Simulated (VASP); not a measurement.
# A VASP 6.6.1 single-point calculation on Mg₂Sn

INCAR

```
LASPH = .TRUE.
GGA = PE
IBRION = -1
LREAL = .FALSE.
NBANDS = 16
ISMEAR = -1
ISIF = 2
PREC = Accurate
EDIFF = 1E-7
NSW = 0
SIGMA = 0.2
NELM = 120
ENCUT = 800
LWAVE = .FALSE.
LCHARG = .FALSE.
```

KPOINTS

```
KPOINTS created by Atomic Simulation Environment
0
Gamma
6 6 6
0 0 0
```

POSCAR

```
Sn Mg
 1.0000000000000000
     0.0000000000000000    3.3799352820999999    3.2785372235999999
     3.3799352820999999    0.0000000000000000    3.2785372235999999
     3.3799352820999999    3.3799352820999999    0.0000000000000000
 Sn  Mg
   1   2
Cartesian
  0.0000000000000000  0.0000000000000000  0.0000000000000000
  1.6899676410499997  1.6899676410499997  1.6392686117999999
  5.0699029231499990  5.0699029231499990  4.9178058353999994
```

The recommended PBE PAW datasets give the neutral cell 18 valence electrons.

Command

```
mpirun -np 1 vasp_std
```

OSZICAR

```
N       E                     dE             d eps       ncg     rms          rms(c)
DAV:   1     0.112669445018E+03    0.11267E+03   -0.10628E+04   960   0.160E+03
DAV:   2     0.190635561077E+01   -0.11076E+03   -0.10740E+03  1016   0.386E+02
DAV:   3    -0.743340781955E+01   -0.93398E+01   -0.92793E+01  1264   0.846E+01
DAV:   4    -0.767187839917E+01   -0.23847E+00   -0.23842E+00  1104   0.144E+01
DAV:   5    -0.768196148022E+01   -0.10083E-01   -0.10083E-01  1480   0.272E+00    0.328E+00
DAV:   6    -0.746201695988E+01    0.21994E+00   -0.18881E-01  1192   0.176E+00    0.181E+00
DAV:   7    -0.740414088308E+01    0.57876E-01   -0.16567E-01  1208   0.255E+00    0.469E-01
DAV:   8    -0.740539808583E+01   -0.12572E-02   -0.14209E-02  1216   0.136E+00    0.180E-01
DAV:   9    -0.740554696904E+01   -0.14888E-03   -0.11038E-03  1304   0.416E-01    0.432E-02
DAV:  10    -0.740554851550E+01   -0.15465E-05   -0.97946E-05  1120   0.720E-02    0.143E-02
DAV:  11    -0.740555620065E+01   -0.76852E-05   -0.25788E-05  1088   0.388E-02    0.546E-03
DAV:  12    -0.740555715912E+01   -0.95847E-06   -0.35680E-06  1224   0.209E-02    0.153E-03
DAV:  13    -0.740555681444E+01    0.34467E-06   -0.65171E-07  1152   0.103E-02    0.645E-04
DAV:  14    -0.740555684697E+01   -0.32532E-07   -0.17516E-08   648   0.119E-03
   1 F= -.74055568E+01 E0= -.73656207E+01  d E =-.798723E-01
```

From OUTCAR

```
k-points           NKPTS =     30   k-points in BZ     NKDIM =     30   number of bands    NBANDS=     16

   NELECT =      18.0000    total number of electrons

   dimension x,y,z NGX =    48 NGY =   48 NGZ =   48
   dimension x,y,z NGXF=    96 NGYF=   96 NGZF=   96

  energy-cutoff  :      800.00
  volume of cell :       74.91
      direct lattice vectors                 reciprocal lattice vectors
     0.000000000  3.379935282  3.278537224    -0.147931827  0.147931827  0.152507038
     3.379935282  0.000000000  3.278537224     0.147931827 -0.147931827  0.152507038
     3.379935282  3.379935282  0.000000000     0.147931827  0.147931827 -0.152507038

 k-points in reciprocal lattice and weights: KPOINTS created by Atomic Simulation Env
   0.00000000  0.00000000  0.00000000       0.005
   0.16666667 -0.00000000  0.00000000       0.037
   0.33333333 -0.00000000  0.00000000       0.037
   0.50000000 -0.00000000  0.00000000       0.019
   0.16666667  0.16666667  0.00000000       0.009
   0.33333333  0.16666667  0.00000000       0.037
   0.50000000  0.16666667  0.00000000       0.037
  -0.33333333  0.16666667  0.00000000       0.037
   ...

 E-fermi :   4.4540

 k-point     1 :       0.0000    0.0000    0.0000
  band No.  band energies     occupation
      1     -16.5215      2.00000
      2     -16.5173      2.00000
      3     -16.5173      2.00000
      4     -16.4793      2.00000
      5     -16.4741      2.00000
      6      -4.7634      2.00000
      7       4.4478      1.01552
      8       4.4478      1.01552
      9       4.5732      0.71058
     10       6.0740      0.00061
     11       6.5851      0.00005
     12       6.7505      0.00002
     13       6.7505      0.00002
     14       8.7453      0.00000
     15       9.8235      0.00000
     16      10.1663      0.00000

 k-point     2 :       0.1667   -0.0000    0.0000
  band No.  band energies     occupation
      1     -16.5209      2.00000
      2     -16.5167      2.00000
      3     -16.5163      2.00000
      4     -16.4791      2.00000
      5     -16.4740      2.00000
      6      -4.5333      2.00000
      7       2.6205      1.99979
      8       4.1252      1.67615
      9       4.2434      1.48271
     10       5.9581      0.00108
     11       7.1060      0.00000
     12       7.1482      0.00000
     13       8.0732      0.00000
     14       8.8521      0.00000
     15       9.0013      0.00000
     16       9.6060      0.00000

 k-point     3 :       0.3333   -0.0000    0.0000
  band No.  band energies     occupation
      1     -16.5201      2.00000
      2     -16.5154      2.00000
      3     -16.5144      2.00000
      4     -16.4785      2.00000
      5     -16.4739      2.00000
      6      -3.9227      2.00000
      7       0.5530      2.00000
      8       3.7015      1.95459
      9       3.8745      1.89543
     10       5.4304      0.01505
     11       6.9030      0.00001
     12       7.0865      0.00000
     13       8.8304      0.00000
     14       9.6868      0.00000
     15       9.8752      0.00000
     16      10.3394      0.00000

 ...

  Total        0.9737115      0.9737115      1.5368062      0.0000000     -0.0000000      0.0000000
  in kB       20.8263894     20.8263894     32.8702343      0.0000000     -0.0000000      0.0000000
  external PRESSURE =      24.8410043 kB  Pullay stress =       0.0000000 kB

 POSITION                                       TOTAL-FORCE (eV/Angst)
 -----------------------------------------------------------------------------------
      0.00000      0.00000      0.00000        -0.000000      0.000000      0.000000
      1.68997      1.68997      1.63927        -0.000000     -0.000000     -0.000000
      5.06990      5.06990      4.91781         0.000000      0.000000     -0.000000
 -----------------------------------------------------------------------------------
    total drift:                                0.000000     -0.000000      0.000000

  FREE ENERGIE OF THE ION-ELECTRON SYSTEM (eV)
  ---------------------------------------------------
  free  energy   TOTEN  =        -7.4055568470 eV

  energy  without entropy=       -7.3256845035  energy(sigma->0) =       -7.36562068
```

It converged. Results: gap between bands v and c on the k mesh -0.38 eV (bands overlap: a metal); least direct gap on the k mesh 1.50 eV; pressure 2.5 GPa. Band v is the last that the valence electrons fill when counted band by band, and c is the next.

On sound settings PBE gives a gap of -0.40 eV on its mesh and a pressure of 2.4 GPa for the intended cell.

The run took about 64 s on one core of a shared host (Intel Xeon Platinum 8488C) and held 0.35 GiB at most.
